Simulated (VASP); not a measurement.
# Si2HC2 in VASP: a series of runs

Aim: see how the results for Si2HC2 move with the level of theory and the settings. Levels: PBE, r2SCAN. Tasks: single point, relaxation of the atoms.

Everything below comes from runs of VASP 6.6.1. Logs are shortened: lines on timing, memory, paths and dates and some standing lists are left out, and cuts for length are marked.

## (1) The structure

The cell holds a slab with vacuum, 10 atoms: a = 3.080 Å, b = 3.080 Å, c = 25.790 Å, α = 90.00°, β = 90.00°, γ = 120.00°.

The cell was built by a generator and needn't be a form met in nature.

## (2) Single point, PBE

Input file INCAR:

```
PREC     = Accurate       # precision mode
ENCUT    = 520            # plane-wave cutoff, eV
EDIFF    = 1E-6           # SCF threshold, eV
ISMEAR   = 0              # smearing method
SIGMA    = 0.02           # smearing width, eV
LREAL    = False          # projectors in reciprocal space
LASPH    = True           # aspherical terms in the spheres
NELM     = 100            # most SCF steps
ALGO     = Fast           # electronic algorithm
ISIF     = 2              # what is computed and relaxed
LWAVE    = False          # write WAVECAR
LCHARG   = False          # write CHGCAR
LDIPOL   = True         
IDIPOL   = 3            
DIPOL    = 0.5 0.5 0.494
GGA      = PE             # functional
NBANDS   = 28             # bands
```

Input file KPOINTS:

```
Automatic mesh
0
Gamma
  9 9 1
```

Input file POSCAR:

```
Si2HC2
1.0
    3.0800000000      0.0000000000      0.0000000000
   -1.5400000000      2.6673582437      0.0000000000
    0.0000000000      0.0000000000     25.7900000000
C Si H
4 4 2
Direct
    0.0000000000      0.0000000000      0.3334625824
    0.3333333333      0.6666666667      0.4312383595
    0.6666666667      0.3333333333      0.5297479596
    0.3333333333      0.6666666667      0.6278419765
    0.3333333333      0.6666666667      0.3578906553
    0.6666666667      0.3333333333      0.4560771832
    0.3333333333      0.6666666667      0.5543548351
    0.0000000000      0.0000000000      0.6520310425
    0.0000000000      0.0000000000      0.7102090429
    0.0000000000      0.0000000000      0.2908103916
```

Potentials or basis: VASP PAW PBE potentials, release 64 (C, Si, H).

The run is started by

```bash
$ cat potpaw_PBE.64/C/POTCAR potpaw_PBE.64/Si/POTCAR potpaw_PBE.64/H/POTCAR > POTCAR
$ mpirun -np 1 vasp_std > vasp.out
```

OUTCAR:

```text
PREC = Accurate
   ENCUT = 520
   EDIFF = 1E-6
   ISMEAR = 0
   LREAL = False
   LASPH = True
   NELM = 100
   ISIF = 2
   GGA = PE

 ion  position               nearest neighbor table
   1  0.000  0.000  0.333-  10 1.10   5 1.89   5 1.89   5 1.89
   2  0.333  0.667  0.431-   6 1.89   6 1.89   6 1.89   5 1.89
   3  0.667  0.333  0.530-   7 1.89   7 1.89   7 1.89   6 1.90
   4  0.333  0.667  0.628-   8 1.88   8 1.88   8 1.88   7 1.90
   5  0.333  0.667  0.358-   1 1.89   1 1.89   1 1.89   2 1.89   6 3.09   6 3.09   6 3.09
   6  0.667  0.333  0.456-   2 1.89   2 1.89   2 1.89   3 1.90   5 3.09   5 3.09   5 3.09   7 3.10
                             7 3.10   7 3.10
   7  0.333  0.667  0.554-   3 1.89   3 1.89   3 1.89   4 1.90   8 3.08   8 3.08   8 3.08   6 3.10
                             6 3.10   6 3.10
   8  0.000  0.000  0.652-   9 1.50   4 1.88   4 1.88   4 1.88   7 3.08   7 3.08   7 3.08
   9  0.000  0.000  0.710-   8 1.50
  10  0.000  0.000  0.291-   1 1.10

  LATTYP: Found a hexagonal cell.
 ALAT       =     3.0800000000
 C/A-ratio  =     8.3733766234

  Lattice vectors:

 A1 = (   3.0800000000,   0.0000000000,   0.0000000000)
 A2 = (  -1.5400000000,   2.6673582437,   0.0000000000)
 A3 = (   0.0000000000,   0.0000000000,  25.7900000000)

Analysis of symmetry for initial positions (statically):
=====================================================================
 Subroutine PRICEL returns:
 Original cell was already a primitive cell.

 Routine SETGRP: Setting up the symmetry group for a
 hexagonal supercell.

 Subroutine GETGRP returns: Found  6 space group operations
 (whereof  6 operations were pure point group operations)
 out of a pool of 24 trial point group operations.

The static configuration has the point symmetry C_3v.

Analysis of symmetry for dynamics (positions and initial velocities):
=====================================================================
 Subroutine PRICEL returns:
 Original cell was already a primitive cell.

 Routine SETGRP: Setting up the symmetry group for a
 hexagonal supercell.

 Subroutine GETGRP returns: Found  6 space group operations
 (whereof  6 operations were pure point group operations)
 out of a pool of 24 trial point group operations.

The dynamic configuration has the point symmetry C_3v.

 Subroutine INISYM returns: Found  6 space group operations
 (whereof  6 operations are pure point group operations),
 and found     1 'primitive' translations

----------------------------------------------------------------------------------------

                                     Primitive cell

[... 115 lines left out ...]
  Fermi-wavevector in a.u.,A,eV,Ry     =   0.889624  1.681146 10.768079  0.791432
  Thomas-Fermi vector in A             =   2.011209
   LORBIT       =      0    0 simple, 1 ext, 2 COOP (PROOUT), +10 PAW based schemes
   GGA     = PE    functional components
   LHFCALC =     F    Hartree Fock is set to
   AEXX    =    0.0000 exact exchange contribution
   IVDW    =     0    specifies the selected vdW correction
   LEPSILON=     F    determine dielectric tensor
   LRPA    =     F    only Hartree local field effects (RPA)
 non-spin polarized calculation
 RMM-DIIS sequential band-by-band and
 Gauss-broadening in eV      SIGMA  =   0.02
  energy-cutoff  :      520.00
  volume of cell :      211.88
 maximum number of plane-waves:      5734
 NGX is ok and might be reduce to    24
   NGX = 11   NGY = 11   NGZ = 95

 dipolmoment           0.000000      0.000000     -0.000026 electrons x Angstroem

 number of electron      34.0000001 magnetization

 dipolmoment           0.000000      0.000000      0.079793 electrons x Angstroem

 Free energy of the ion-electron system (eV)
  ---------------------------------------------------
  ext. energy  EPLUGINS =         0.00000000
  ---------------------------------------------------
  free energy    TOTEN  =       -67.07877708 eV

  energy without entropy =      -67.07877708  energy(sigma->0) =      -67.07877708

 E-fermi :   0.4343     XC(G=0):  -5.3839

 val. band max:        0.3109949896   @ k =   0.0000   0.0000   0.0000
 cond. band min:       2.8668093239   @ k =   0.4444  -0.0000   0.0000
 fundamental gap:      2.5558143342
 Fermi energy:         0.4343176818

 k-point     1 :       0.0000    0.0000    0.0000
  band No.  band energies     occupation
      1     -14.8872      2.00000
      2     -14.2252      2.00000
      3     -13.2698      2.00000
      4     -12.1984      2.00000
      5      -7.9335      2.00000
      6      -6.6037      2.00000
[... 361 lines left out ...]
     27       9.5040      0.00000
     28      10.6717      0.00000

------------------------ aborting loop because EDIFF is reached ----------------------------------------

 vacuum level on the upper side and lower side of the slab       (xc-potential included)         0.651        -1.054

  FORCE on cell =-STRESS in cart. coord.  units (eV):
  Direction    XX          YY          ZZ          XY          YZ          ZX
  --------------------------------------------------------------------------------------
  -------------------------------------------------------------------------------------
  Total        1.9391333      1.9391333     -0.2901668      0.0000000      0.0000000      0.0000000
  in kB       14.6634051     14.6634051     -2.1941932      0.0000000      0.0000000      0.0000000
  external PRESSURE =       9.0442057 kB  Pullay stress =       0.0000000 kB

 VOLUME and BASIS-vectors are now :
 -----------------------------------------------------------------------------
  energy-cutoff  :      520.00
  volume of cell :      211.88
      direct lattice vectors                 reciprocal lattice vectors
     3.080000000  0.000000000  0.000000000     0.324675325  0.187451386  0.000000000
    -1.540000000  2.667358244  0.000000000     0.000000000  0.374902772  0.000000000
     0.000000000  0.000000000 25.790000000     0.000000000  0.000000000  0.038774719

 POSITION                                       TOTAL-FORCE (eV/Angst)
 -----------------------------------------------------------------------------------
      0.00000      0.00000      8.60000         0.000000     -0.000000      0.681017
     -0.00000      1.77824     11.12164         0.000000     -0.000000     -0.001958
      1.54000      0.88912     13.66220        -0.000000      0.000000      0.001169
     -0.00000      1.77824     16.19204         0.000000     -0.000000      0.000497
     -0.00000      1.77824      9.23000         0.000000     -0.000000     -0.555637
      1.54000      0.88912     11.76223        -0.000000      0.000000     -0.002104
     -0.00000      1.77824     14.29681        -0.000000      0.000000      0.000652
      0.00000      0.00000     16.81588        -0.000000     -0.000000      0.013176
      0.00000      0.00000     18.31629         0.000000     -0.000000     -0.013555
      0.00000      0.00000      7.50000         0.000000     -0.000000     -0.123257
 -----------------------------------------------------------------------------------
    total drift:                                0.000000     -0.000000      0.000024

  FREE ENERGIE OF THE ION-ELECTRON SYSTEM (eV)
  ---------------------------------------------------
  free  energy   TOTEN  =       -67.0787770762 eV

  energy  without entropy=      -67.0787770762  energy(sigma->0) =      -67.07877708

 vacuum level on the upper side and lower side of the slab         6.014         4.293
```

stdout:

```text
POSCAR found type information on POSCAR C SiH
 POSCAR found :  3 types and      10 ions
 scaLAPACK will be used
 LDA part: xc-table for (Slater+PW92), standard interpolation
 POSCAR, INCAR and KPOINTS ok, starting setup
 FFT: planning ... GRIDC
 FFT: planning ... GRID_SOFT
 FFT: planning ... GRID
 WAVECAR not read
 entering main loop
```

Wall time 87 s (1 thread of Intel Xeon Platinum 8559C (Emerald Rapids), shared host); peak memory 0.33 GiB.

Results:

| Item | Value |
| --- | --- |
| Free energy | -67.0788 eV |
| Largest force | 0.681 eV/Å |
| Band gap on the k mesh | 2.56 eV, indirect (least direct gap 3.37 eV) |

Forces on the atoms (eV/Å):
```
C    0.000  0.000  0.681
C    0.000  0.000 -0.002
C    0.000  0.000  0.001
C    0.000  0.000  0.000
Si   0.000  0.000 -0.556
Si   0.000  0.000 -0.002
Si   0.000  0.000  0.001
Si   0.000  0.000  0.013
H    0.000  0.000 -0.014
H    0.000  0.000 -0.123
```

(Continued in part 2 of 2.)
